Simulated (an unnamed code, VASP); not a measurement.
# H2Pb: VASP beside the unnamed code, part 2 of 2

Aim: how closely do two programs agree when they are given the same cell, functional and k mesh? The cell is generated by rule, not measured, and may not be a known phase. The two relaxations start from unlike cells of this crystal (the structure described is the unnamed code's start), so only their ends are compared.

VASP 6.6.1 and the unnamed code.

So far: The structure; the unnamed code: relaxation of cell and atoms, PBEsol.

**3. VASP: relaxation of cell and atoms, PBEsol**

Level of this step: PBEsol; plane waves and PAW (Pb_d, H); invented cell (VASP).

Its own start cell and the same functional, mesh and smearing now go to VASP, with its own data sets.

Lines of VASP's logs that name or quote its potential files are left out.

File INCAR:

```
SYSTEM = H2Pb
PREC = Accurate
ENCUT = 500
EDIFF = 1E-07
NELM = 120
ISMEAR = 1
SIGMA = 0.15
LREAL = .FALSE.
ALGO = Normal
GGA = PS
NBANDS = 44
LORBIT = 11
LWAVE = .FALSE.
LCHARG = .FALSE.
ISIF = 3
IBRION = 2
NSW = 80
EDIFFG = -0.005
LASPH = .TRUE.
GGA_COMPAT = .FALSE.
NELMIN = 4
EFERMI = MIDGAP
KPAR = 2
```

File POSCAR:

```
H2Pb
1.0
    4.8580557480      0.0000000000      0.0000000000
    0.0000000000      4.8580557480      0.0000000000
    0.0000000000      0.0000000000      8.0344222624
Pb H
4 8
Direct
    0.9965795411      0.0034205598      0.0000000000
    0.0034205598      0.9965795411      0.5000000000
    0.5034205598      0.5034205598      0.2500000000
    0.4965795411      0.4965795411      0.7500000000
    0.3608487440      0.2348194197      0.0890323175
    0.2348194197      0.3608487440      0.4109676825
    0.7651806812      0.6391513569      0.9109676825
    0.6391513569      0.7651806812      0.5890323175
    0.7348194197      0.1391513569      0.3390323175
    0.8608487440      0.2651806812      0.6609676825
    0.1391513569      0.7348194197      0.1609676825
    0.2651806812      0.8608487440      0.8390323175
```

File KPOINTS:

```
Automatic mesh
0
Gamma
6 6 4
0 0 0
```

The projector-augmented-wave data sets are Pb_d and H (PBE family, release 64).

The run is started by

```bash
$ mpirun -np 2 vasp_std
```

Numbers of over 12 decimals in the logs are rounded to 6 here.

Output:

```text
[banner, memory and clock lines left out]
running    2 mpi-ranks, on    1 nodes
 distrk:  each k-point on    1 cores,    2 groups
 distr:  one band on    1 cores,    1 groups

 POSCAR found type information on POSCAR PbH
 POSCAR found :  2 types and      12 ions
|                                                                             |
|               ----> ADVICE to this user running VASP <----                  |
|                                                                             |
|     You enforced a specific xc type in the INCAR file but a different       |
|     [... a line on the potential file left out ...]
|     I HOPE YOU KNOW WHAT YOU ARE DOING!                                     |
|                                                                             |

 LDA part: xc-table for (Slater+PW92), standard interpolation
 POSCAR, INCAR and KPOINTS ok, starting setup
 FFT: planning ... GRIDC
 FFT: planning ... GRID_SOFT
 FFT: planning ... GRID
 WAVECAR not read
 entering main loop
       N       E                     dE             d eps       ncg     rms          rms(c)
DAV:   1     0.704295867893E+03    0.70430E+03   -0.28572E+04  2640   0.150E+03
DAV:   2     0.351979516860E+02   -0.66910E+03   -0.64577E+03  2640   0.427E+02
DAV:   3    -0.360279001433E+02   -0.71226E+02   -0.68980E+02  3200   0.176E+02
DAV:   4    -0.396119293734E+02   -0.35840E+01   -0.35600E+01  3224   0.427E+01
DAV:   5    -0.397631250071E+02   -0.15120E+00   -0.15114E+00  3456   0.823E+00    0.698E+00
DAV:   6    -0.383256417762E+02    0.14375E+01   -0.91767E-01  3464   0.696E+00    0.335E+00
DAV:   7    -0.380428459718E+02    0.28280E+00   -0.15498E+00  3660   0.552E+00    0.786E-01
DAV:   8    -0.380521693965E+02   -0.93234E-02   -0.21607E-01  3228   0.365E+00    0.442E-01
DAV:   9    -0.380487975252E+02    0.33719E-02   -0.17755E-02  3320   0.142E+00    0.200E-01
DAV:  10    -0.380481657512E+02    0.63177E-03   -0.39432E-03  3472   0.423E-01    0.837E-02
DAV:  11    -0.380481296169E+02    0.36134E-04   -0.12586E-03  3588   0.227E-01    0.282E-02
DAV:  12    -0.380481219477E+02    0.76692E-05   -0.97132E-05  2848   0.466E-02    0.116E-02
DAV:  13    -0.380481182461E+02    0.37015E-05   -0.18200E-05  3716   0.226E-02    0.304E-03
DAV:  14    -0.380481185312E+02   -0.28513E-06   -0.22808E-06  3088   0.102E-02    0.110E-03
DAV:  15    -0.380481183727E+02    0.15855E-06   -0.98366E-08  1740   0.272E-03    0.615E-04
DAV:  16    -0.380481183231E+02    0.49622E-07   -0.21641E-08  1508   0.109E-03
   1 F= -.38048118E+02 E0= -.38048555E+02  d E =-.380481E+02
 curvature:   0.00 expect dE= 0.000E+00 dE for cont linesearch  0.000E+00
 trial: gam= 0.00000 g(F)=  0.558E-05 g(S)=  0.339E-04 ort = 0.000E+00 (trialstep = 0.100E+01)
 search vector abs. value=  0.395E-04
 bond charge predicted
       N       E                     dE             d eps       ncg     rms          rms(c)
DAV:   1    -0.380483931913E+02   -0.27482E-03   -0.82543E-03  3388   0.105E+00    0.814E-02
DAV:   2    -0.380481847048E+02    0.20849E-03   -0.51651E-04  3348   0.271E-01    0.311E-02
DAV:   3    -0.380481483926E+02    0.36312E-04   -0.17411E-04  3428   0.144E-01    0.410E-03
DAV:   4    -0.380481463533E+02    0.20394E-05   -0.10151E-05  3264   0.251E-02    0.175E-03
DAV:   5    -0.380481458441E+02    0.50918E-06   -0.12658E-06  3440   0.761E-03    0.110E-03
DAV:   6    -0.380481457881E+02    0.56021E-07   -0.81194E-08  1440   0.313E-03
   2 F= -.38048146E+02 E0= -.38048582E+02  d E =-.274650E-04
 trial-energy change:   -0.000027  1 .order   -0.000031   -0.000039   -0.000022
 step:   2.3075(harm=  2.3075)  dis= 0.00029  next Energy=   -38.048164 (dE=-0.455E-04)
 reached required accuracy - stopping structural energy minimisation
```

Parts of OUTCAR (step 3):

```text
ion  position               nearest neighbor table
   1  0.997  0.003  0.000-  11 1.96  12 1.96   7 2.22   5 2.22   3 3.96   4 3.96   3 3.96   4 3.96
                             3 4.00   4 4.00   3 4.00   4 4.00   2 4.02   2 4.02
   2  0.003  0.997  0.500-   9 1.96  10 1.96   8 2.22   6 2.22   3 3.96   4 3.96   4 3.96   3 3.96
                             3 4.00   3 4.00   4 4.00   4 4.00   1 4.02   1 4.02
   3  0.503  0.503  0.250-   5 1.96   6 1.96   9 2.22  11 2.22   1 3.96   2 3.96   1 3.96   2 3.96
                             1 4.00   2 4.00   1 4.00   2 4.00   4 4.02   4 4.02
   4  0.497  0.497  0.750-   7 1.96   8 1.96  10 2.22  12 2.22   1 3.96   2 3.96   2 3.96   1 3.96
                             1 4.00   2 4.00   1 4.00   2 4.00   3 4.02   3 4.02
   5  0.361  0.235  0.089-   3 1.96   1 2.22
   6  0.235  0.361  0.411-   3 1.96   2 2.22
   7  0.765  0.639  0.911-   4 1.96   1 2.22
   8  0.639  0.765  0.589-   4 1.96   2 2.22
   9  0.735  0.139  0.339-   2 1.96   3 2.22
  10  0.861  0.265  0.661-   2 1.96   4 2.22
  11  0.139  0.735  0.161-   1 1.96   3 2.22
  12  0.265  0.861  0.839-   1 1.96   4 2.22

  LATTYP: Found a simple tetragonal cell.
 ALAT       =     4.8580557480
 C/A-ratio  =     1.6538349247

 Subroutine GETGRP returns: Found  8 space group operations
 (whereof  2 operations were pure point group operations)

The static configuration has the point symmetry C_2 .
 The point group associated with its full space group is D_4 .

 Found     30 irreducible k-points:

   k-points           NKPTS =     30   k-points in BZ     NKDIM =     30   number of bands    NBANDS=     44

   dimension x,y,z NGX =    36 NGY =   36 NGZ =   60
   dimension x,y,z NGXF=    72 NGYF=   72 NGZF=  120

   ENCUT  =  500.0 eV  36.75 Ry    6.06 a.u.   8.86  8.86 14.65*2*pi/ulx,y,z

   NELECT =      64.0000    total number of electrons

 k-points in reciprocal lattice and weights: Automatic mesh
   0.00000000  0.00000000  0.00000000       0.007
   0.16666667  0.00000000  0.00000000       0.028
   0.33333333  0.00000000  0.00000000       0.028
   0.50000000  0.00000000  0.00000000       0.014
   0.16666667  0.16666667  0.00000000       0.028
   0.33333333  0.16666667  0.00000000       0.056
   0.50000000  0.16666667  0.00000000       0.028
   0.33333333  0.33333333  0.00000000       0.028
   0.50000000  0.33333333  0.00000000       0.028
[...]
0.50000000  0.33333333  0.50000000       0.028
   0.50000000  0.50000000  0.50000000       0.007

 average (electrostatic) potential at core
       1 -93.3533       2 -93.3533       3 -93.3533       4 -93.3533       5 -32.2171
       6 -32.2171       7 -32.2171       8 -32.2171       9 -32.2171      10 -32.2171
      11 -32.2171      12 -32.2171

 E-fermi :   3.3799

 k-point     1 :       0.0000    0.0000    0.0000
  band No.  band energies     occupation
    ...
     28       0.5775      2.00000
     29       0.9876      2.00000
     30       0.9876      2.00000
     31       1.7842      2.00000
     32       3.2087      2.06852
     33       4.7570     -0.00000
     34       6.2819     -0.00000
     35       6.2819     -0.00000
     36       6.3852      0.00000
     37       6.5365      0.00000
    ...

 k-point     2 :       0.1667    0.0000    0.0000
  band No.  band energies     occupation
    ...
     28       0.3213      2.00000
     29       1.2557      2.00000
     30       1.2840      2.00000
     31       2.0241      2.00000
     32       3.2182      2.06288
     33       4.9453     -0.00000
     34       5.5581     -0.00000
     35       5.6067     -0.00000
     36       6.1489     -0.00000
     37       6.7643      0.00000
    ...

 k-point     3 :       0.3333    0.0000    0.0000
  band No.  band energies     occupation
    ...
     28       0.8651      2.00000
     29       1.5403      2.00000
     30       1.6937      2.00000
     31       2.1796      2.00000
     32       2.7222      2.00000
     33       4.6292     -0.00000
     34       4.7020     -0.00000
     35       5.4660     -0.00000
     36       5.8802     -0.00000
     37       6.8458      0.00000
    ...

  Total        0.0181426      0.0181426      0.0468862      0.0000000      0.0000000      0.0000000
  in kB        0.1532031      0.1532031      0.3959246      0.0000000      0.0000000      0.0000000
  external PRESSURE =       0.2341102 kB  Pullay stress =       0.0000000 kB

  energy-cutoff  :      500.00
  volume of cell :      189.73
      direct lattice vectors                 reciprocal lattice vectors
     4.858808248  0.000000000 -0.000000000     0.205811785  0.000000000  0.000000000
     0.000000000  4.858808248 -0.000000000    -0.000000000  0.205811785 -0.000000000
     0.000000000  0.000000000  8.036809003     0.000000000  0.000000000  0.124427494

 POSITION                                       TOTAL-FORCE (eV/Angst)
 -----------------------------------------------------------------------------------
      4.84215      0.01666      8.03681         0.002460     -0.002460     -0.000000
      0.01666      4.84215      4.01840        -0.002460      0.002460     -0.000000
      2.44607      2.44607      2.00920        -0.002460     -0.002460     -0.000000
      2.41274      2.41274      6.02761         0.002460      0.002460     -0.000000
      1.75342      1.14082      0.71550         0.002722     -0.001112      0.000587
      1.14082      1.75342      3.30291        -0.001112      0.002722     -0.000587
      3.71799      3.10539      7.32131         0.001112     -0.002722     -0.000587
      3.10539      3.71799      4.73390        -0.002722      0.001112      0.000587
      3.57023      0.67598      2.72470        -0.001112     -0.002722      0.000587
      4.18282      1.28858      5.31211         0.002722      0.001112     -0.000587
      0.67598      3.57023      1.29371        -0.002722     -0.001112     -0.000587
      1.28858      4.18282      6.74310         0.001112      0.002722      0.000587
 -----------------------------------------------------------------------------------
    total drift:                               -0.000174     -0.000215     -0.000173

  FREE ENERGIE OF THE ION-ELECTRON SYSTEM (eV)
  ---------------------------------------------------
  free  energy   TOTEN  =       -38.0481457881 eV

  energy  without entropy=      -38.0494555940  energy(sigma->0) =      -38.04858239

 reached required accuracy - stopping structural energy minimisation

 total charge
# of ion       s       p       d       tot
------------------------------------------
    1        1.395   0.738   9.834  11.967
    2        1.395   0.738   9.834  11.967
    3        1.395   0.738   9.834  11.967
    4        1.395   0.738   9.834  11.967
    5        0.494   0.007   0.000   0.501
    6        0.494   0.007   0.000   0.501
    7        0.494   0.007   0.000   0.501
    8        0.494   0.007   0.000   0.501
    9        0.494   0.007   0.000   0.501
   10        0.494   0.007   0.000   0.501
   11        0.494   0.007   0.000   0.501
   12        0.494   0.007   0.000   0.501
--------------------------------------------------
tot          9.532   3.008  39.334  51.874

[... 3 further parts left out ...]
```

CONTCAR:

```
H2Pb
   1.00000000000000
     4.8588082482680539    0.0000000000000000   -0.0000000000000000
     0.0000000000000000    4.8588082482680539   -0.0000000000000000
     0.0000000000000000    0.0000000000000000    8.0368090025600711
  Pb              H
     4     8
Direct
     0.9965709912885831    0.0034291096114129    1.0000000000000000
     0.0034291096114129    0.9965709912885831    0.5000000000000000
     0.5034291096114129    0.5034291096114129    0.2500000000000000
     0.4965709912885830    0.4965709912885830    0.7500000000000000
     0.3608746396099065    0.2347945610360530    0.0890274772495938
     0.2347945610360530    0.3608746396099065    0.4109725227504062
     0.7652055398639500    0.6391254612900965    0.9109725227504062
     0.6391254612900965    0.7652055398639500    0.5890274772495938
     0.7347945610360530    0.1391254612900965    0.3390274772495938
     0.8608746396099065    0.2652055398639500    0.6609725227504062
     0.1391254612900965    0.7347945610360530    0.1609725227504062
     0.2652055398639500    0.8608746396099065    0.8390274772495938
```

Methfessel-Paxton smearing is not meant for a cell with a gap.

**4. Differences**

Known differences besides the potentials themselves: the cutoff is 420 eV in the unnamed code and 500 eV in VASP; the unnamed code makes its cores anew for this functional, VASP keeps those of its PBE data sets; the unnamed code adds a Pulay correction to the stress that steers its cell, VASP none. Total energies have different zeros and are not compared.

The two programs side by side:

```
                                         quantity  unnamed   VASP  difference
                                      volume (Å³)  191.79  189.73     +1.09 %
edge a after relaxation, in the typed setting (Å)   4.874   4.859     +0.32 %
edge c after relaxation, in the typed setting (Å)   8.073   8.037     +0.45 %
```

**5. What came out**

| Property | Result |
| --- | --- |
| difference in volume (relaxation of cell and atoms, PBEsol) | 1.1 % |

The difference in volume is 1.1 % (relaxation of cell and atoms, PBEsol), within the 1.2 % picked in this series as the mark of a large difference, as far as the stopping tolerances let one tell. How closely two codes agree says nothing of how well the functional describes the real material.

[Lines on the potential files, build, host, timing and source positions are cut from VASP's logs without a mark.]

[Logs are printed without paths, hosts, clocks, repeated set-up lines and the standing remarks that a program may print on its own settings, such as how far it seeks lower states.]

[Hosts, paths, dates, database ids (printed as entryN), source tags and the programs' standing remarks are cut or masked in the printed files.]

[VASP runs that did not converge can be left out without a line of their own.]
